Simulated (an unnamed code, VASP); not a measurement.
**TiS2 in VASP and in the unnamed code**

```xyz
3
Lattice="3.3085 0.0000 0.0000 -1.6542 2.8652 0.0000 0.0000 0.0000 32.0000" Properties=species:S:1:pos:R:3 pbc="T T T"
Ti    0.0000    0.0000   16.0000
S     0.0000    1.9101   17.5092
S     0.0000    1.9101   14.4908
```

The cell was built by a generator and needn't be a form met in nature.

Alike in both runs: functional PBE; dispersion D3(BJ); k mesh 6 × 6 × 1; occupations gaussian, width 0.1 eV; no spin polarisation.

The unnamed code relaxed the structure, and its values are those at the end. VASP's run is a single point on that final structure, the one shown.

```csv
,VASP,unnamed code
version,VASP 6.6.1,unnamed code
potentials or method,"VASP PAW PBE potentials, release 64 (Ti_sv, S)","scalar-relativistic, plane waves, PAW"
plane-wave cutoff (eV),520,420
valence electrons in the cell,24,24
```

```csv
,VASP,unnamed code,unnamed code less VASP
gap on the k mesh at the Fermi level (eV),0.85,0.84,-0.007
least direct gap on the mesh (eV),1.06,1.05,-0.006
```

With one functional, cell and mesh, what is left measures potentials, basis and numerics.

As with any semilocal functional, this PBE gap is likely too small.

Cost of the runs:

|  | VASP | unnamed code |
| --- | --- | --- |
| wall time | not given | 23 s |
| run on | 1 core | 1 thread |
| processor | AMD EPYC 9R14 (Zen 4) | Arm Neoverse V2 |
| launch command | `mpirun -np 1 vasp_std > vasp.out` | `dft run input.yaml --threads 1 --pin off --max-ram 3072MiB --backend cpu --events-out ev --progress --plain --runs-dir out` |

Each run was timed once on a host shared with other jobs, which can slow it. The unnamed code's time covers its whole relaxation, of 6 steps. The unnamed code was a development build.
